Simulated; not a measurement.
Level of theory: DFT PBE, scalar-relativistic, plane waves, PAW. All cells share a 420 eV cutoff and Γ-centred k meshes spaced about 0.3 Å⁻¹ or finer (0.25 for metals, 2π included). No spin polarisation.

All energies are static (0 K, no zero-point motion).

Compare these two cells of Ca₃Y₂, each relaxed at this level.

A. Space group P4/mbm (No. 127), tetragonal, a = 9.950 Å, c = 3.873 Å. Ca on a site of symmetry m2m has 6 Y at 3.49–3.55 Å, 2 Ca at 3.87 Å and 4 Ca at 4.15 Å; around Ca on a site of symmetry 4/m lie 2 Ca at 3.87 Å, 4 Y at 3.98 Å and 8 Ca at 4.15 Å; Y has 1 Y at 3.31 Å, 6 Ca at 3.49–3.55 Å, 2 Y at 3.87 Å and 2 Ca at 3.98 Å.

B. Space group P4/nmm (No. 129), tetragonal, a = 3.741 Å, c = 26.962 Å. Ca on its first site is surrounded by 4 Y at 3.73 Å, 4 Ca at 3.74 Å and 4 Ca at 3.97 Å; Ca on its second site is surrounded by 4 Y at 3.73 Å and 8 Ca at 3.74–3.96 Å; Ca on its third site is surrounded by 8 Ca at 3.74–3.96 Å and 4 Y at 3.75 Å; Y on its first site has 4 Y at 3.48 Å, 4 Y at 3.74 Å and 4 Ca at 3.75 Å; Y on its second site has 8 Ca at 3.73 Å and 4 Y at 3.74 Å.

Problem. Which form is favoured at zero pressure, and by what margin per atom?

Solution. B is lower, by 126 meV/atom. A has space group P4/mbm (No. 127), 38.3 Å³/atom and no gap on its mesh; B has Ca and Y ordered on fcc sites, space group P4/nmm (No. 129), 37.7 Å³/atom and no gap. Counting all near atoms (those within 1.25 times the shortest distance at each site; a slash parts the counts of unlike sites), A has Ca 12/14, Y 11 and B has Ca 12, Y 12. Even the lower one lies +0.09 eV/atom against the reference forms of the elements (uncorrected), so neither is stable at this level. Both come from trial cells of a structure search.

With atoms moved at random, B came back. A had no clear such test and can be a saddle point.

Wall-clock times, where recorded: PBE cell relaxation (2 runs, 10 atoms), 3.7 to 3.8 min each on one thread; PBE phonon run, 26 min on 3 threads. They ran on Intel Xeon Platinum 8488C (Sapphire Rapids). Launch command of the longest: `dft run input.yaml --threads 3 --pin off --max-ram 7680MiB --backend cpu --events-out ev --progress --plain --runs-dir out`. This isn't a like-for-like benchmark. The hosts were shared, and the program was a development build.
